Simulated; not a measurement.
Energy ranking of Sn₃Te₂O structures

The calculation used an electronic-structure code, DFT PBE, scalar-relativistic, plane waves, PAW. All cells share a 420 eV cutoff and Γ-centred k meshes spaced at most about 0.3 Å⁻¹ (about 0.25 or finer for metals, 2π included). No spin polarisation.

The zero of energy is the elements' standard structures at the same level (O₂ as a molecule); no fitted shifts are applied. The references include grey tin.

These are static total energies at zero pressure. Only the structures computed here compete, so a lower one can exist. Weakly bound directions are ill-defined at this level, which has no dispersion term (P6mm), and this can change margins and order among such cells. Spin–orbit coupling, which can matter for Te, is left out. The zero gap of P6mm, P6/mmm at 32.3 Å³/atom may come from the functional, which often closes small gaps. The reference form of Te is held partly by dispersion forces, which this level lacks.

Invented guesses were relaxed alike, and ends that match in structure were merged. ΔE counts from the first row. Coordination counts O or Te atoms around Sn (for each partner element, those within 1.25 times its shortest distance or 1.15 times the sum of covalent radii, where it is the nearest in units of that sum or under 1.3; a plus sign parts groups by distance over the sum of covalent radii; the shortest distance is added where it exceeds 1.18 times the sum of covalent radii). The ends were matched against large subsets of the Crystallography Open Database and the Materials Project, so a missing match doesn't prove that a structure is unreported.

| # | reached from | type and space group | atoms | Å³/atom | coordination | ΔE (meV/atom) | gap on mesh (eV) | in databases |
| --- | --- | --- | --- | --- | --- | --- | --- | --- |
| 1 | Li2ZnCu3 type (R-3m) | R-3m (No. 166) | 6 | 25.5 | Sn 2+4 | 0 | 0.00 | no match |
| 2 | random cell | P6/mmm (No. 191) | 6 | 29.9 | Sn 4 from 3.4 Å | 349 | 0.00 | no match |
| 3 | ErCo3Ge2 type (P6mm) | P6mm (No. 183) | 6 | 32.7 | Sn 2 | 385 | 0.00 | no match |
| 4 | GdB2Rh3 type (P6/mmm) | P6/mmm (No. 191) | 6 | 32.3 | Sn 4 | 668 | 0.00 | no match |

The lowest: Space group R-3m (No. 166), trigonal, a = 6.742 Å, c = 11.650 Å. Sn is surrounded by 2 O at 2.75 Å, 2 Te at 3.09 Å, 4 Sn at 3.37 Å and 4 Te at 3.68 Å; Te has 1 Te at 2.97 Å and 3 Sn at 3.09 Å; O has 6 Sn at 2.75 Å. Its energy over the elements is −0.09 eV/atom. A negative formation energy is needed for stability but isn't enough: competing phases decide. An observed structure of this formula, if there is one, may be missing.

```
Sn Te O
1.0
     3.37097    1.94623    3.88327
    -3.37097    1.94623    3.88327
     0.00000   -3.89246    3.88327
Sn Te O
3 2 1
Direct
  0.00000 0.50000 0.50000
  0.50000 0.00000 0.50000
  0.50000 0.50000 0.00000
  0.87245 0.87245 0.87245
  0.12755 0.12755 0.12755
  0.50000 0.50000 0.50000
```

The second: Space group P6/mmm (No. 191), hexagonal, a = 5.913 Å, c = 5.928 Å. Sn is surrounded by 4 Sn at 2.96 Å, 2 O at 2.96 Å and 4 Te at 3.42 Å; Te has 3 Te at 3.41 Å and 6 Sn at 3.42 Å; O has 6 Sn at 2.96 Å (long against covalent radii, as for large ions). The shortest distance is 2.75 Å (Sn–O) in the first and 2.96 Å (Sn–O and Sn–Sn) in the second. The first holds Te–Te pairs (shortest 2.97 Å); in the second the shortest Te–Te distance is 3.41 Å. Cells relaxed within their symmetry can be saddle points. Some structure types and database cells were kept out of the candidates from the start, so a known form may be missing.
